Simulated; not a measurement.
## Equation of state of nickel, diamond

Theory: DFT, RPBE, plane waves (420 eV) with PAW, scalar-relativistic. (PAW data from PBE, frozen cores regenerated.)

The cell is scaled uniformly from the relaxed one, with fractional coordinates and shape fixed. Energies are extrapolated to zero smearing, pressures are those at the given smearing. Magnetic state: spin not included. It is not the lowest magnetic state of this structure.

| V (Å³/atom) | E − E₀ (meV/atom) | P (GPa) |
| --- | --- | --- |
| 15.119 | 74.7 | 13.90 |
| 15.806 | 29.4 | 8.13 |
| 16.494 | 6.0 | 3.58 |
| 17.181 | 0.1 | -0.02 |
| 17.868 | 7.8 | -2.87 |
| 18.555 | 26.3 | -5.11 |
| 19.243 | 53.3 | -6.86 |

(1) Fit a third-order Birch-Murnaghan equation.

## Answers

(1) V₀ = 17.11 Å³/atom, B₀ = 81 GPa, B₀′ = 4.9.

Cost: 7 timed runs behind this (RPBE equation of state; inputs of 2 atoms) needed 1.9 to 3.6 s of wall time each (median 2.8 s), on 2 threads of Arm Neoverse N1. The hosts were shared, and the program was a development build.
